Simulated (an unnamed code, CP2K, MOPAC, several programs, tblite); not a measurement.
Energy against volume for TlF built on the zincblende prototype, at fixed shape and fractional coordinates, computed by several methods (PBE and r2SCAN, where shown, with plane waves in the unnamed code); the cell shown is that of r2SCAN. Space group F-43m (No. 216), cubic; conventional cell a = 6.026 Å, 27.35 Å³ an atom. Around Tl lie 4 F at 2.61 Å; around F lie 4 Tl at 2.61 Å. (Calculated; spin-unpolarised; the phase may be known or hypothetical.) Energies count from each curve's lowest point; fits are third-order Birch-Murnaghan.

```yaml
crystal:
  lattice:
    - [0.00000, 3.01289, 3.01289]
    - [3.01289, 0.00000, 3.01289]
    - [3.01289, 3.01289, 0.00000]
  atoms:
    - { symbol: Tl, position: [0.00000, 0.00000, 0.00000] }
    - { symbol: F, position: [0.25000, 0.25000, 0.25000] }
```

GFN2-xTB (tblite), on the shape of the cell shown, as a cluster of 64 atoms at the zone centre:
```
V (Å³/atom)  E (meV/atom)
     24.068        120.52
     25.709         50.23
     27.350         13.38
     28.991          0.00
     30.632         28.93
```
The points scatter about a smooth fit, so no fit is quoted.

Task: PBE/DZVP (CP2K), on the shape of the cell shown, gives
```tsv
V (Å³/atom)	E (meV/atom)
24.068	104.45
25.709	45.35
27.350	12.99
28.991	0.00
30.632	1.12
```
What equilibrium volume and bulk modulus follow?

Result: V₀ = 29.64 Å³ an atom and B₀ = 22 GPa.

light PBE (260 eV, its own mesh), on the shape of the cell shown:
```
V (Å³/atom)  E (meV/atom)
     25.162         74.99
     26.256         71.98
     27.350          5.94
     28.444         33.55
     29.538         51.59
     30.632          0.00
```
The points scatter about a smooth fit, as a low cutoff and a light mesh can make them, so no fit is quoted.

PM7 (MOPAC), on the shape of the cell shown, as a cluster of 64 atoms at the zone centre:

| V (Å³/atom) | E (meV/atom) |
| --- | --- |
| 24.068 | 0.00 |
| 25.709 | 45.68 |
| 27.350 | 90.83 |
| 28.991 | 133.93 |
| 30.632 | 173.60 |

The lowest point is an end point, so the minimum isn't bracketed.

Task: PBE/SZV (CP2K), on the shape of the cell shown, gives
```csv
V (Å³/atom),E (meV/atom)
24.068,123.83
25.709,52.87
27.350,14.58
28.991,0.00
30.632,2.71
```
What equilibrium volume and bulk modulus follow?

Result: V₀ = 29.50 Å³ an atom and B₀ = 27 GPa.

Wall-clock times, where recorded: PBE single point in the unnamed code (6 runs, 2 atoms), 0.32 to 0.42 s each on 2 threads. They ran on Arm Neoverse V2. The hosts were shared with other jobs. The unnamed code was a development build.
